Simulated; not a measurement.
## Piezoelectric tensor of ZnCd$_{3}$S$_{4}$

All numbers below come from DFT PBE, scalar-relativistic, plane waves, PAW. Settings: 420 eV plane-wave cutoff, Γ-centred 12×12×2 mesh, fixed occupations. No spin polarisation.

The cell, relaxed at this level:
```yaml
crystal:
  lattice:
    - [4.09874, 0.00000, 0.00000]
    - [-2.04937, 3.54961, 0.00000]
    - [0.00000, 0.00000, 13.48971]
  atoms:
    - { symbol: Zn, position: [0.33333, 0.66667, 0.25006] }
    - { symbol: Cd, position: [0.00000, 0.00000, 0.00950] }
    - { symbol: Cd, position: [0.00000, 0.00000, 0.49268] }
    - { symbol: Cd, position: [0.66667, 0.33333, 0.75109] }
    - { symbol: S, position: [0.00000, 0.00000, 0.19956] }
    - { symbol: S, position: [0.00000, 0.00000, 0.68204] }
    - { symbol: S, position: [0.33333, 0.66667, 0.42459] }
    - { symbol: S, position: [0.66667, 0.33333, 0.94047] }
```

The structure comes from a generated guess, relaxed at this level; another structure or a mixture of phases may lie lower.

Question: Give the relaxed-ion proper piezoelectric stress tensor e_iJ (C/m², Voigt columns xx yy zz yz xz xy).

Answer:
```
x    0.000  0.000  0.000  0.000 -0.104 -0.151
y   -0.151  0.151  0.000 -0.104  0.000  0.000
z   -0.137 -0.137  0.200  0.000  0.000  0.000
```
Signs follow the orientation of the cell as given.

Question: With the elastic constants (GPa, Voigt order)
C11 = 80.3, C12 = 43.9, C13 = 38.3, C14 = 0.5, C22 = 80.3, C23 = 38.3, C24 = -0.5, C33 = 100.8, C44 = 16.6, C55 = 16.6, C56 = 0.5, C66 = 18.2 GPa; the others vanish.
find the strain coefficients d = e·C⁻¹ (pC/N).

Answer:
```
x    0.0  0.0  0.0  0.0 -6.0 -8.1
y   -4.1  4.1  0.0 -6.0  0.0  0.0
z   -2.2 -2.2  3.7  0.0  0.0  0.0
```

Time and hardware: a run of the PBE elastic-constant calculation behind this (8 atoms in its input) needed 17 min of wall time on 4 threads of Arm Neoverse V2, with a peak memory of 1.6 GiB. The command was `dft run input.yaml --threads 4 --pin off --max-ram 8192MiB --backend cpu --events-out ev --progress --plain --runs-dir out`. The host was shared, and the program was a development build.
